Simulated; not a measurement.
The cell is an ordered 8-atom cell of SrHfN₂ on the rocksalt lattice (Pmmn); cell and atoms were relaxed with r2SCAN. Space group Pmmn (No. 59), orthorhombic; conventional cell a = 3.309 Å, b = 4.801 Å, c = 7.230 Å, 14.36 Å³ an atom. Sr has 6 N at 2.45–2.81 Å; N has 2 Hf at 2.17 Å and 4 Sr at 2.45–2.81 Å; Hf has 6 N at 2.17–2.40 Å; N has 4 Hf at 2.26–2.40 Å and 2 Sr at 2.61 Å.

```cif
data_structure
_symmetry_space_group_name_H-M 'P 1'
_symmetry_Int_Tables_number 1
_cell_length_a 3.3089
_cell_length_b 4.8013
_cell_length_c 7.2304
_cell_angle_alpha 90.000
_cell_angle_beta 90.000
_cell_angle_gamma 90.000
_cell_volume 114.87
loop_
_atom_site_label
_atom_site_type_symbol
_atom_site_fract_x
_atom_site_fract_y
_atom_site_fract_z
_atom_site_occupancy
Sr1 Sr 0.00000 0.00000 0.87592 1
N1 N 0.00000 0.50000 0.81024 1
Sr2 Sr 0.50000 0.50000 0.12408 1
N2 N 0.50000 0.00000 0.18976 1
Hf1 Hf 0.00000 0.00000 0.38436 1
N3 N 0.00000 0.50000 0.40289 1
Hf2 Hf 0.50000 0.50000 0.61564 1
N4 N 0.50000 0.00000 0.59711 1
```

3 runs of the program on this cell differ in the functional (and in the settings that go with it). Levels are in eV from each run's valence top; v1 is the last filled band, c1 the first empty one.

Run A, mean stress -0.4 GPa (compression positive):
```
point     v2     v1    c1    c2
    Γ  -0.08  -0.01  2.45  4.50
    X  -0.79  -0.79  2.42  2.42
    S  -1.72  -1.72  5.36  5.36
    Y  -0.64  -0.64  3.27  3.27
    Z  -0.27   0.00  3.89  4.18
    U  -0.77  -0.77  2.71  2.71
```

Run B, mean stress -0.5 GPa (compression positive):
```
point     v2     v1    c1    c2
    Γ  -0.09   0.00  1.76  3.80
    X  -0.78  -0.78  1.75  1.75
    S  -1.68  -1.68  4.63  4.63
    Y  -0.61  -0.61  2.58  2.58
    Z  -0.26   0.00  3.18  3.47
    U  -0.76  -0.76  2.03  2.03
```

Run C, mean stress 0.0 GPa (compression positive):
```
point     v2     v1    c1    c2
    Γ  -0.15   0.00  1.17  3.02
    X  -0.78  -0.78  1.18  1.18
    S  -1.57  -1.57  3.82  3.82
    Y  -0.57  -0.57  1.92  1.92
    Z  -0.25  -0.06  2.48  2.79
    U  -0.75  -0.75  1.41  1.41
```

Task: Match the runs to r2SCAN, HSE06, PBE0.

Result: A is PBE0, B is HSE06, C is r2SCAN. In order of the gap: r2SCAN 1.03, HSE06 1.61, PBE0 2.26 eV. The stress vanishes for r2SCAN, which relaxed the cell.

The calculation is spin-unpolarised, and the structure need not be a phase that has been made.

Spin-orbit coupling is left out, which matters wherever the heavy atoms make up the band edges.

The program warns that its thresholds are loose for a hybrid's stress.

The meshes of the hybrids are coarse, so their gaps aren't converged to the digits shown.

Wall-clock times with 8 atoms in the input: PBE band structure, 18 s on 2 threads; r2SCAN single point, 25 s on 2 threads; HSE06 single point, 40 s on one NVIDIA H100 GPU, with 2 threads; PBE0 single point, 74 s on one NVIDIA H100 GPU, with 2 threads; PBE relaxation, 86 s on 2 threads; r2SCAN relaxation, 2.1 min on 2 threads. They ran on 2 threads of AMD EPYC 7R13 (Zen 3), plus one NVIDIA H100 GPU for 2 of the runs. Launch command of the longest: `dft run input.yaml --threads 2 --pin off --max-ram 29491MiB --backend cpu --events-out ev --progress --plain --runs-dir out`. Each time covers all that its run computed. The hosts were shared with other jobs. The program was a development build.
